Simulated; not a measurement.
# Is this Cd₃SeS₂ structure a true minimum?

The cell was found from a structure generator's guess, not taken from experiment.

The calculation used an electronic-structure code, DFT PBE, scalar-relativistic, plane waves, PAW. Plane waves to 420 eV, a k mesh through Γ of 6×6×2 on the computed 12-atom cell and Gaussian smearing (0.02 eV); no spin polarisation.

The cell below (12 atoms, space group P6_3mc (No. 186)) is relaxed within its symmetry.

```
CELL_PARAMETERS angstrom
4.25702 0.00000 0.00000
-2.12851 3.68669 0.00000
0.00000 0.00000 20.82312
ATOMIC_POSITIONS crystal
Cd 0.66667 0.33333 0.99978
Cd 0.66667 0.33333 0.33800
Cd 0.66667 0.33333 0.66179
Cd 0.33333 0.66667 0.16179
Cd 0.33333 0.66667 0.49978
Cd 0.33333 0.66667 0.83800
Se 0.66667 0.33333 0.79076
Se 0.33333 0.66667 0.29076
S 0.66667 0.33333 0.12336
S 0.66667 0.33333 0.46130
S 0.33333 0.66667 0.62336
S 0.33333 0.66667 0.96130
```

For the test it was strained at random (σ = 1.5 % a component), the atoms were moved at random (σ = 0.05 Å), and all was relaxed again on a coarse 6×6×1 mesh (in the run’s order of axes) with 0.10 eV smearing, with no symmetry imposed.

**Question.** Is the structure stable against such a distortion?

**Answer.** It returns, within 1 meV/atom of the unmoved cell on that mesh and with the same symmetry when read at 0.1 Å (Cmc2_1 at 0.01 Å, so small strains and shifts remain). So it is stable against the distortions that fit this cell and that this random move excites. Modes that don't fit the cell aren't tested.

Wall times with 12 atoms in the input, where recorded: PBE single point, 7.2 s; PBE cell relaxation (2 runs), 63 s to 2.5 min each. They ran on one thread of AMD EPYC 9R45 (Zen 5). Launch command: `dft run input.yaml --threads 1 --pin off --max-ram 2560MiB --backend cpu --events-out ev --progress --plain --runs-dir out`. The times give a sense of scale, and aren't a controlled comparison. The hosts were shared, and the program was a development build.
